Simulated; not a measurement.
Notes on Rb2CuAg5Te4

```
CELL_PARAMETERS angstrom
0.09222 4.65624 0.01262
8.74745 -2.15290 -0.17214
3.75477 0.04859 -8.62819
ATOMIC_POSITIONS crystal
Cu 0.77910 0.39863 0.53381
Ag 0.25059 0.67006 0.41673
Te 0.57183 0.05813 0.75602
Te 0.48304 0.94154 0.26427
Te 0.12255 0.38530 0.31028
Te 0.74136 0.60950 0.70929
Ag 0.15204 0.12754 0.60627
Ag 0.97045 0.88762 0.36963
Rb 0.15806 0.25023 0.93412
Rb 0.87217 0.75090 0.03136
Ag 0.59060 0.14910 0.41559
Ag 0.34043 0.80921 0.62970
```

Level: RPBE, no spin polarisation; 420 eV; 4×3×2 (shifted by 0.5, 0, 0.5 steps) mesh; cold occupations (width 0.0528 eV); the program, fixed geometry.

(1) What is the band gap?

(2) Which atom feels the largest force, and which way?

(3) What is the formation energy?

(4) What does the stress say?

(5) Describe some of the short contacts.

Origin: a cell with a point defect, so it need not be a known compound. Caveats: an odd or shifted mesh can miss the band edges, so this level's true gap may be smaller; no spin-orbit coupling, which can shift this gap by tenths of an eV; atoms or cell far from equilibrium; forces of this functional can be a tenth off on these datasets.

Results:

(1) The gap on the k mesh is 1.59 eV; the mesh may miss the band edges, so the true gap of this level can be smaller.

(2) The largest is on Te4: 7.64 eV/Å, components (4.59, 2.35, 5.63). It makes 164° with the line to a nearest neighbour, Ag2 at 2.28 Å, pointing away from it.

(3) -0.10 eV an atom against the elements' usual phases (free molecules for gases, crystals otherwise, with no correction for O₂ or N₂), so it is bound against them; other compounds may still compete. Relaxing would lower it.

(4) The pressure is 8.1 GPa (compression positive), so with the atoms held at these fractions the cell would first expand; the forces are large, so a full relaxation may end otherwise. The principal stresses 3.3, 10.3, 10.5 GPa differ, so its shape would change too.

(5) Ag–Te at 2.28 Å: least valence density 0.81 e/Å³ and ELF 0.41 there. Ag–Ag at 2.49 Å: least valence density 0.47 e/Å³ and ELF 0.18 there. Cu–Te at 2.69 Å: least valence density 0.33 e/Å³ and ELF 0.35 there. These are pseudo-fields; inside the PAW spheres they differ from the all-electron ones.

Timing: the run behind this (12 atoms in its input) took 96 s of wall time on 2 threads (processor not recorded). The program was a development build.
